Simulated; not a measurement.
Theory: DFT PBE, scalar-relativistic, plane waves, PAW. All cells share a 420 eV cutoff and Γ-centred k meshes spaced about 0.3 Å⁻¹ or finer (0.25 for metals, 2π included). No spin polarisation.

Relaxed structures of Re3B, with energies over the first row. Coordination counts Re atoms around B (those within 1.25 times the shortest such distance or 1.15 times the sum of covalent radii, 1.27 where that leaves under three; a plus sign parts nearer from farther groups).

| # | form | sites | V (Å³/atom) | coordination | ΔE (meV/atom) |
| --- | --- | --- | --- | --- | --- |
| 1 | P-6m2 | Re 2h, 1b; B 1e | 12.9 | B 6 | 0 |
| 2 | P6_3/m | Re 6h; B 2c | 13.4 | B 6+3 | 194 |

A further structure, relaxed alike:

```
Re B
1.0
     2.84170    0.00000    0.00000
    -1.42085    2.46099    0.00000
     0.00000    0.00000    7.34147
Re B
3 1
Direct
  0.66667 0.33333 0.00000
  0.33333 0.66667 0.70171
  0.33333 0.66667 0.29829
  0.66667 0.33333 0.50000
```

**Question.** Place it among the others.

**Answer.** It is the lowest, 61 meV/atom below row 1, with space group P-6m2 (No. 187) and 12.8 Å³/atom. Counting Re atoms around B, this cell and row 1 both have B 6. Re on a site of symmetry -6m2 is surrounded by 12 Re at 2.74–2.84 Å; Re on a site of symmetry 3m is surrounded by 3 B at 2.21 Å and 10 Re at 2.74–2.96 Å; around B lie 6 Re at 2.21 Å.

Spin–orbit coupling, which can matter for Re, is left out. Trial moments fell under 0.15 μB along the way in P-6m2 and P6_3/m; another start might hold them. With atoms moved at random, row 1 and the further cell came back. Row 2 had no clear such test and can be a saddle point. The part of the Crystallography Open Database at hand lists Re3B in space group No. 63, which no cell shown has. Some candidate types were left out of the draw beforehand, so a known form may be missing.

Wall times, where recorded: PBE single point (3 runs, 4 to 8 atoms), 4.9 to 9.1 s each on one thread; PBE cell relaxation (3 runs, 4 to 8 atoms), 21 to 46 s each on one thread; PBE phonon run, 2.6 min on 3 threads. They ran on Intel Xeon 6975P-C (Granite Rapids). Launch command of the longest: `dft run input.yaml --threads 3 --pin off --max-ram 7680MiB --backend cpu --events-out ev --progress --plain --runs-dir out`. This isn't a like-for-like benchmark. The hosts were shared, and the program was a development build.
